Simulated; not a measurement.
input.yaml

```yaml
crystal:
  lattice:
    - [3.248032403, 0.0, 0.0]
    - [-1.6240162015, 2.8128785733, 0.0]
    - [0.0, 0.0, 10.7311319196]
  atoms:
    - { symbol: Sn, position: [0.0, 1.0, 0.0] }
    - { symbol: Sn, position: [0.0, 1.0, 0.5] }
    - { symbol: Sn, position: [0.3333333333, 0.6666666667, 0.25] }
    - { symbol: Sn, position: [0.6666666667, 0.3333333333, 0.75] }
hamiltonian:
  xc: pbe
  pseudopotentials:
    kind: paw
    paw:
      Sn: "pseudopotentials/Sn.paw"
basis:
  ecutwfc: 420
  fft_grid_basis: typed
kpoints:
  mp_grid: { grid: [12, 12, 4], shift: [0, 0, 0] }
magnetization:
  spin_polarized: false
scf:
  occupations: { method: fermi_dirac, width: 0.1 }
  lower_state_search: "off"
output:
  stress: true
```

and its output:

```
Engine: dft, x86_64-unknown-linux-gnu
Pseudopotentials: kind: paw
Pseudopotential: Sn, paw, valence charge 14, recommended cutoff 420 eV (normal) 
Functional definition: PBE
  parameter kappa = 0.804
  parameter beta = 0.06672455060314922
  exchange = pbe_x(kappa = kappa, mu = beta*pi^2/3)
  correlation = pbe_c(beta = beta)
Crystal: 4 atoms, lattice volume = 98.043 Å³
Basis set: ecut = 420 eV, 1931 PW (Γ)
Bands: 32, of which v1, the nominal top of the filled ones, is band 28 counted from 1 (27 counted from 0)
Symmetry: 24 space group operations
Space group: P63/mmc (ITA 194), of the structure as read, at distance tolerance 4.6e-5 Å
k-points: 57 of 576
Non-local potential: Sn, projectors of the file, l = 0: 2, l = 1: 2, l = 2: 2, l = 3: 2
PAW form: soft (Blöchl's): semilocal exchange-correlation on the pseudo side does not see the compensation charge
PAW one-centre angular grid: Sn, 590 points (default); XC on 64 Gauss nodes
Initial density: superposition of atomic densities (neutral atoms: chi_scale 0, normalization atom), corrected by the library's trained network
Initial wavefunctions: pseudopotential atomic-orbital guess
Functional: x = pbe(κ = 0.804, μ = 0.2195149727645171), c = pbe(β = 0.06672455060314922)
SCF iter   1: F=—  HF=-24096.305849 eV  |F-HF|=—  |Δ(HF+E_count)|=         —  Δρ=1.24e-3  dr2=2.50e-3  ethr=1.77e-3  ⟨swp⟩=7.4  Hψ=16750  notcnv=0  defer=1
automatic band count: the SCF goes on with 36 bands, as 32 were too few: the levels above may hold too much charge
SCF iter   2: F=—  HF=-24096.302362 eV  |F-HF|=—  |Δ(HF+E_count)|=   3.49e-3  Δρ=8.27e-4  dr2=1.03e-3  ethr=4.46e-6  ⟨swp⟩=2.1  Hψ=3972  notcnv=0  defer=3
SCF iter   3: F=—  HF=-24096.302277 eV  |F-HF|=—  |Δ(HF+E_count)|=   8.54e-5  Δρ=4.29e-4  dr2=3.69e-4  ethr=1.83e-6  ⟨swp⟩=1.0  Hψ=1986  notcnv=0  defer=3
SCF iter   4: F=—  HF=-24096.302237 eV  |F-HF|=—  |Δ(HF+E_count)|=   4.01e-5  Δρ=1.69e-4  dr2=1.68e-5  ethr=6.59e-7  ⟨swp⟩=2.0  Hψ=2285  notcnv=0  defer=3
SCF iter   5: F=—  HF=-24096.302229 eV  |F-HF|=—  |Δ(HF+E_count)|=   7.47e-6  Δρ=3.76e-5  dr2=1.04e-6  ethr=3.00e-8  ⟨swp⟩=2.0  Hψ=3581  notcnv=0  defer=3
SCF iter   6: F=-24096.302229 eV  HF=-24096.302229 eV  |F-HF|=5.59e-9  |Δ(HF+E_count)|=   4.06e-7  Δρ=3.27e-6  dr2=1.75e-8  ethr=1.79e-10  ⟨swp⟩=3.2  Hψ=7962  notcnv=0
SCF 1 converged in 6 iterations: F = -24096.302229 eV  dr2 = 1.75e-8
SCF converged after 6 iterations
Free energy (F): -24096.302229 eV
Harris-Foulkes:  -24096.302229 eV  (|F-HF|=5.59e-9)
Internal energy: -24096.219957 eV  (E = F + TS)
E sigma→0 (E₀):  -24096.261093 eV
Entropy (-TS):   -0.082272 eV (-20.568 meV/atom)
Fermi energy:    12.503477 eV
--- Per-component energies (eV) ---
  E_band       = -238.457517
  E_kinetic    = 750.272666
  E_local      = -3001.912240  (includes V_loc(G=0)·N_el)
  E_nonlocal   = -130.245189
  E_hartree    = 1972.465479
  E_xc         = -1534.772457
  E_vxc        = -389.626042  (∫ρ·V_xc dr)
  E_paw        = -16539.701829  (= ΣΔE_a)
  E_vpaw       = -1411.873826  (= ΣTr[D̂ρ^β])
  E_aug_tail   = -0.000002  (compensation charges beyond the density's cutoff)
  E_ewald      = -5612.326385
  E_smearing   = -0.082272  (= −TS)
  E_closure    = -0.000000  (closes the sum)
  Σ components = -24096.302229   (vs F -24096.302229, Δ=0.00e0)
--- Stress (GPa, compression-positive) ---
        8.470685       0.000000       0.000000
        0.000000       8.470685       0.000000
        0.000000       0.000000       7.977158
  P = ⅓ Tr σ = 8.3062 GPa (83.062 kbar)
```

Command:

```sh
dft run input.yaml --threads 1 --pin off --max-ram 3584MiB --backend cpu --events-out ev --progress --plain --runs-dir out
```

On 1 thread of Intel(R) Xeon(R) Platinum 8259CL CPU @ 2.50GHz (Skylake/Cascade Lake) (shared host) this took about 15 s of wall time and 15 s of CPU time.
